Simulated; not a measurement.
All numbers below come from DFT PBE, scalar-relativistic, plane waves, PAW. Settings: cutoff 420 eV, Γ-centred meshes spaced at most about 0.3 Å⁻¹ (2π included), Gaussian smearing. No spin polarisation.

All energies are static (0 K, no zero-point motion).

Compare these two cells of SnGe₂Se₃, each relaxed at this level.

A.

```
CELL_PARAMETERS angstrom
8.56323 0.00000 0.00000
0.00000 4.13905 0.00000
-0.33041 0.00000 8.62902
ATOMIC_POSITIONS crystal
Sn 0.95766 0.25000 0.79565
Sn 0.04234 0.75000 0.20435
Ge 0.64585 0.25000 0.15596
Ge 0.31755 0.25000 0.47563
Ge 0.35415 0.75000 0.84404
Ge 0.68245 0.75000 0.52437
Se 0.85234 0.25000 0.37274
Se 0.20176 0.25000 0.01180
Se 0.52572 0.25000 0.68951
Se 0.14766 0.75000 0.62726
Se 0.47428 0.75000 0.31049
Se 0.79824 0.75000 0.98820
```

B.

```
CELL_PARAMETERS angstrom
-2.05632 2.05632 8.72299
2.05632 -2.05632 8.72299
2.05632 2.05632 -8.72299
ATOMIC_POSITIONS crystal
Sn 0.50000 0.50000 0.00000
Ge 0.82918 0.82918 0.00000
Ge 0.17082 0.17082 0.00000
Se 0.67282 0.67282 0.00000
Se 0.00000 0.00000 0.00000
Se 0.32718 0.32718 0.00000
```

Problem. Which would you expect to be lower, and how large is the difference?

Solution. A is lower, by 6 meV/atom. A has space group P2_1/m (No. 11), 25.5 Å³/atom and a gap of 0.51 eV on its mesh; B has Sn and Ge ordered on rock salt sites, space group I4/mmm (No. 139), 24.6 Å³/atom and a gap of 0.14 eV. Counting Se atoms around Ge and Sn (those within 1.25 times the shortest such distance or 1.15 times the sum of covalent radii, 1.27 where that leaves under three; a plus sign parts nearer from farther groups), A has Sn 1+4, Ge 1+4 and B has Sn 6, Ge 6. In A, around Sn lie 1 Se at 2.75 Å and 4 Se at 3.01–3.04 Å; Ge on its first site has 1 Se at 2.53 Å and 4 Se at 2.87–2.89 Å; Se on its first site has 1 Ge at 2.53 Å, 2 Ge at 2.87 Å and 2 Sn at 3.04 Å; 3 more sites not described. In B, around Sn lie 6 Se at 2.91–3.01 Å; around Ge lie 1 Se at 2.73 Å and 5 Se at 2.91–2.98 Å; around Se on a site of symmetry 4mm lie 1 Ge at 2.73 Å, 4 Ge at 2.91 Å and 1 Sn at 3.01 Å; 1 more site not described. Both come from invented guesses. The lowest form computed isn't among them: it has Sn and Ge ordered on rock salt sites, space group Cm (No. 8), 25.3 Å³/atom and lies 18 meV/atom below the best shown.

No dispersion correction is applied, so the spacing and binding between layers, chains or molecules are poorly described (P2_1/m), and this can change margins and order among such cells. Kohn–Sham gaps at this level usually fall short of measured ones. Cells relaxed within their symmetry can be saddle points. Some types were kept out of the candidates beforehand, so the set may lack a known form.
